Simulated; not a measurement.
Single run: HgPd

Run with:

```bash
dft run input.yaml --threads 1 --pin off --max-ram 2560MiB --backend cpu --events-out ev --progress --plain --runs-dir out
```

input.yaml:

```yaml
crystal:
  lattice:
    - [3.7211192, 0.0, 0.0]
    - [0.0, 3.7211192, 0.0]
    - [0.0, 0.0, 3.036796]
  atoms:
    - { symbol: Hg, position: [0.0, 0.5, 0.5] }
    - { symbol: Hg, position: [0.5, 0.0, 0.5] }
    - { symbol: Pd, position: [0.0, 0.0, 0.0] }
    - { symbol: Pd, position: [0.5, 0.5, 0.0] }
  symmetry: { tolerance: 0.0003 }
kpoints:
  mp_grid: { grid: [4, 4, 5], shift: [0, 0, 0] }
magnetization:
  spin_polarized: false
scf:
  occupations: { method: fermi_dirac }
  max_iter: 100
hamiltonian:
  pseudopotentials: { kind: paw }
  xc: pbe
basis:
  ecutwfc: 420
output:
  forces: true
  stress: true
  eigenvalues: true
```

Origin of the cell: a known structure type with other elements, at an estimated volume, so it need not be a known compound.

The smearing width isn't typed, so it takes its default of 0.1 eV.

Output (shortened):

```
Pseudopotentials: kind: paw
Pseudopotential: Hg, paw, valence charge 20, recommended cutoff 420 eV (normal), Hg.paw
Pseudopotential: Pd, paw, valence charge 18, recommended cutoff 420 eV (normal), Pd.paw
Functional definition: PBE
  exchange = pbe_x(kappa = kappa, mu = beta*pi^2/3)
  correlation = pbe_c(beta = beta)
Crystal: 4 atoms, lattice volume = 42.050 Å³
Basis set: ecut = 420 eV, 827 PW (Γ), exchange–correlation on 50×50×48 points (8 copies of the dense FFT grid, shifted against one another)
Bands: 46, of which v1, the nominal top of the filled ones, is band 38 counted from 1 (37 counted from 0)
Symmetry: 32 space group operations
Space group: P4/mmm (ITA 123), of the structure as read, at distance tolerance 1.0e-3 Å
k-points: 18 of 80
[… 4 lines left out …]
Initial density: superposition of atomic densities (neutral atoms: chi_scale 0, normalization atom), corrected by the library's trained network
Functional: x = pbe(κ = 0.804, μ = 0.219515), c = pbe(β = 0.066725)
SCF iter   1: F=—  HF=-41558.588377 eV  Δρ=8.47e-3  dr2=1.63e-2  defer=3
SCF iter   2: F=—  HF=-41558.588036 eV  Δρ=4.58e-3  dr2=5.56e-3  defer=9
SCF iter   3: F=—  HF=-41558.586669 eV  Δρ=8.18e-4  dr2=4.07e-4  defer=9
SCF iter   4: F=—  HF=-41558.586519 eV  Δρ=3.28e-4  dr2=5.53e-5  defer=9
SCF iter   5: F=—  HF=-41558.586524 eV  Δρ=8.96e-5  dr2=2.58e-6  defer=9
SCF iter   6: F=-41558.586523 eV  HF=-41558.586523 eV  Δρ=1.64e-5  dr2=5.93e-8
SCF 1 converged in 6 iterations: F = -41558.586523 eV  dr2 = 5.93e-8
SCF converged after 6 iterations
Free energy (F): -41558.586523 eV
Harris-Foulkes:  -41558.586523 eV  (|F-HF|=1.47e-8)
Internal energy: -41558.553129 eV  (E = F + TS)
E sigma→0 (E₀):  -41558.569826 eV
Entropy (-TS):   -0.033394 eV (-8.348 meV/atom)
[… 16 lines left out …]
--- Forces (eV/Å), atoms counted from 1 ---
  atom   1  Hg     0.000000     0.000000     0.000000
  atom   2  Hg     0.000000     0.000000     0.000000
  atom   3  Pd     0.000000     0.000000     0.000000
  atom   4  Pd     0.000000     0.000000     0.000000
  max |Σ_I F_I| component: 0.0 eV/Å
--- Stress (GPa, compression-positive) ---
      276.296335       0.000000       0.000000
        0.000000     276.296335       0.000000
        0.000000       0.000000     282.095559
  P = ⅓ Tr σ = 278.2294 GPa (2782.294 kbar)
```

Q: Why shouldn't this run be trusted?

A: It holds a lattice far too small: `crystal.lattice` scaled. Self-consistency was reached. Its numbers aren't properties of the system.

The run took 1.8 s on 1 thread of Arm Neoverse V2 (shared host), peak memory 0.3 GiB, from the program's own first density.
